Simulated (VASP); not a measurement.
The system is SnS.

```xyz
2
Lattice="3.6632 0.0000 0.0000 0.0000 3.6632 0.0000 0.0000 0.0000 3.6632" Properties=species:S:1:pos:R:3 pbc="T T T"
Sn    0.0000    0.0000    0.0000
S     1.8316    1.8316    1.8316
```

The cell was built by a generator and needn't be a form met in nature.

Base run:

```yaml
Program: VASP 6.6.1
Functional: PBE
Potentials_or_basis: VASP PAW PBE potentials, release 64 (Sn_d, S)
Cutoff: 520 eV
k_mesh: 7 × 7 × 7
Occupations: fermi-dirac, width 0.05 eV
Spin: no spin polarisation
```

Its results: pressure -4.6 GPa.

The run is repeated on the same cell with these changes: functional from PBE to PBEsol. What comes out?

Pressure -7.5 GPa.

PBEsol binds more tightly than PBE, so the same cell stands under less pressure.

Caveats: the PAW data sets were made with another functional, which shifts forces and pressure a little (some runs).

Wall times with 2 atoms in the input: PBEsol band structure, 38 s; PBE band structure, 54 s. They ran on one MPI rank of AMD EPYC 7R43 (Zen 3). The times give a sense of scale, and aren't a controlled comparison. The hosts were shared with other jobs, which can slow a run.
